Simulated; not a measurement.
The elements of this relaxed trial crystal are hidden behind letters.

```
lattice vectors (Å)
   4.4127    0.0000    0.0000
   0.0000    4.4127    0.0000
   0.0000    0.0000    8.9364
fractional positions
X 0.5000 0.5000 0.9881
X 0.5000 0.0000 0.4730
X 0.0000 0.5000 0.4730
Z 0.0000 0.0000 0.2792
Q 0.0000 0.0000 0.0116
Q 0.5000 0.5000 0.6677
```

Computed with DFT PBE, scalar-relativistic, plane waves, PAW. Plane waves to 420 eV, an 8×8×4 mesh through Γ for the 6-atom cell and 0.10 eV Gaussian smearing; no spin polarisation.

- Space group: P4mm (No. 99)
- Conventional cell: a = 4.413 Å, c = 8.936 Å
- Volume per atom: 29.00 Å³
- Density: 5.38 g/cm³
- Formation energy: +0.08 eV/atom
- Gap on the 8×8×4 mesh of the 6-atom cell: 0 eV (a metal)

Energies are uncorrected and count from the elements' standard states at the same level.

Problem. X is a p-block element of period 5, Z is a p-block element of period 4 and Q is a p-block element of period 4. Which elements are they?

Solution. X = In, Z = Ga, Q = As, so the formula is In3GaAs2. Density times volume gives a mean mass of 5.38 × 29.00/1.6605 = 94.0 u per atom, and this set has 94.0 u. In on a site of symmetry 4mm is surrounded by 1 As at 2.86 Å, 4 As at 3.13 Å, 4 Ga at 4.06 Å and 4 In at 4.41 Å; around Ga lie 1 As at 2.39 Å and 4 In at 2.81 Å; As on its first site is surrounded by 1 Ga at 2.39 Å and 4 In at 3.13 Å; 2 more sites not described. Other sets within the hints have nearly the same mass, so mass alone doesn't settle it; this one was computed.

A structure relaxed within its symmetry needn't be a true minimum. Another cell of In3GaAs2 relaxed alike, in P-3m1, lies 40 meV/atom lower, so this cell isn't the stable form at this level.

Wall times with 6 atoms in the input, where recorded: PBE single point, 14 s; PBE cell relaxation (3 runs), 6.1 to 12 min each. They ran on one thread of AMD EPYC (Zen 3). Launch command: `dft run input.yaml --threads 1 --pin off --max-ram 2560MiB --backend cpu --events-out ev --progress --plain --runs-dir out`. Each time covers all that its run computed. The hosts were shared, and the program was a development build.
